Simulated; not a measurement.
A generator proposed this cell of GaAs.

```cif
data_structure
_symmetry_space_group_name_H-M 'Cm'
_symmetry_Int_Tables_number 8
_cell_length_a 6.8503
_cell_length_b 3.9989
_cell_length_c 3.9091
_cell_angle_alpha 90.000
_cell_angle_beta 122.535
_cell_angle_gamma 90.000
_cell_volume 90.28
loop_
_atom_site_label
_atom_site_type_symbol
_atom_site_symmetry_multiplicity
_atom_site_Wyckoff_symbol
_atom_site_fract_x
_atom_site_fract_y
_atom_site_fract_z
_atom_site_occupancy
Ga1 Ga 2 a 0.01943 0.00000 0.00737 1
As1 As 2 a 0.23057 0.00000 0.74263 1
```

Computed with an electronic-structure code, DFT PBE, scalar-relativistic, plane waves, PAW. Cutoff 420 eV; k points 6×6×6 on the computed 2-atom cell (Γ-centred); Gaussian smearing, width 0.10 eV; no spin polarisation.

The zero of energy is the elements' standard structures at the same level; no fitted shifts are applied.

**Question.** What does a single point on this coarse mesh give?

**Answer.** The pressure is 7.0 GPa (the mean over three directions, positive in compression), the largest force is 3.49 eV/Å, and the energy is −0.11 eV/atom against the elements. The shortest distance is 2.18 Å.

**Question.** Is it a good guess?

**Answer.** A rough one: relaxing gains about 0.25 eV/atom in 8 ionic steps and ends at −0.352 eV/atom on the finer mesh. The symmetry goes from Cm (No. 8) to F-43m (No. 216). The end has the zinc blende type. The volume per atom grows by 5.0 %, from 22.6 to 23.7 Å³. The shortest distance goes from 2.18 Å (Ga–As) to 2.49 Å (Ga–As). Conventional cell: a = 5.745 Å. Around Ga lie 4 As at 2.49 Å; As has 4 Ga at 2.49 Å.

The last run used a 10×10×10 mesh for its 2-atom cell and Gaussian smearing of 0.01 eV. The reference form of As is held partly by dispersion forces, which this level lacks. The relaxation can't lower the symmetry of the start, and the grade says only how near the guess is to its own end. Symmetry constrained the relaxation, so the result can be a saddle point.

Wall times with 2 atoms in the input, where recorded: PBE single point, 10 s; PBE cell relaxation (2 runs), 18 to 70 s each. They ran on one thread of Intel Xeon at 2.5 GHz (Skylake/Cascade Lake). Launch command: `dft run input.yaml --threads 1 --pin off --max-ram 2560MiB --backend cpu --events-out ev --progress --plain --runs-dir out`. The times give a sense of scale, and aren't a controlled comparison. The hosts were shared, so the times are rough. The program was a development build.
